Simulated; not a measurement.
# Mg₃Si₂H₄O₉ — ²⁵Mg NMR of the central transition

Cell: a COD entry whose atoms were relaxed with PBE, the cell held.

```cif
data_Mg3Si2H4O9
_symmetry_space_group_name_H-M 'P31m'
_symmetry_Int_Tables_number 157
_cell_length_a 5.3260
_cell_length_b 5.3260
_cell_length_c 7.2880
_cell_angle_alpha 90.000
_cell_angle_beta 90.000
_cell_angle_gamma 120.000
loop_
_atom_site_label
_atom_site_type_symbol
_atom_site_symmetry_multiplicity
_atom_site_Wyckoff_symbol
_atom_site_fract_x
_atom_site_fract_y
_atom_site_fract_z
Mg Mg 3 c 0.3313 0.0000 0.4600
Si Si 2 b 0.3333 0.6667 0.0755
H6 H 3 c 0.6504 0.0000 0.7263
H9 H 1 a 0.0000 0.0000 0.1732
O10 O 2 b 0.3333 0.6667 0.2955
O12 O 3 c 0.5158 0.0000 0.9903
O15 O 3 c 0.6649 0.0000 0.5938
O18 O 1 a 0.0000 0.0000 0.3056
```

One atom of each set is listed.

Method: Kohn–Sham DFT, LDA, plane waves and PAW, scalar-relativistic, 420 eV cutoff, Γ-centred 5×5×3 k-points, Fermi–Dirac smearing 0.02 eV.

²⁵Mg has I = 5/2 and Q = 199.4 mb (Pyykkö 2018); at 28.2 T its Larmor frequency is ν₀ = 73.6 MHz. Only the quadrupole interaction is simulated: positions count from each site's isotropic chemical shift, and J coupling is left out, as are shift anisotropy and dipolar coupling, which fast spinning averages.

Simulated pattern of one Mg site (fast magic-angle spinning, Gaussian broadening 0.09 kHz):

| offset (kHz) | height |
| --- | --- |
| -2.246 | 0 |
| -2.170 | 1 |
| -2.094 | 7 |
| -2.017 | 10 |
| -1.941 | 17 |
| -1.864 | 20 |
| -1.788 | 21 |
| -1.712 | 22 |
| -1.635 | 23 |
| -1.559 | 24 |
| -1.482 | 26 |
| -1.406 | 28 |
| -1.329 | 31 |
| -1.253 | 37 |
| -1.177 | 66 |
| -1.100 | 100 |
| -1.024 | 93 |
| -0.947 | 93 |
| -0.871 | 83 |
| -0.795 | 65 |
| -0.718 | 55 |
| -0.642 | 49 |
| -0.565 | 44 |
| -0.489 | 41 |
| -0.412 | 38 |
| -0.336 | 36 |
| -0.260 | 34 |
| -0.183 | 32 |
| -0.107 | 30 |
| -0.030 | 20 |
| 0.046 | 3 |
| 0.122 | 0 |

(1) Which |C_Q| and η does the pattern imply?

## Answers

(1) The pattern spans 2.12 kHz before broadening and its centre of gravity is at -0.940 kHz, which fixes P_Q; the places of the horns and steps fix η. That gives P_Q = 3.39 MHz, |C_Q| = 3.06 MHz and η = 0.83. The sign of C_Q can't be read from the pattern.

At this cell the principal stresses reach 5 GPa in size with LDA, which can matter for small gradients. The largest force is 0.6 eV/Å, so the atoms aren't at the calculated equilibrium and relaxing them would move these values. The entry's hydrogen positions were far off; the other atoms hardly move on relaxation.

The run took 21 s of wall time (21 s of CPU time) and 0.52 GiB at its peak, on 1 thread of Intel Xeon Platinum 8488C (Sapphire Rapids) (x86_64; 64 cores open to the job, memory cap 2.5 GiB, no GPU), a shared host with a load of 0.8 a core.
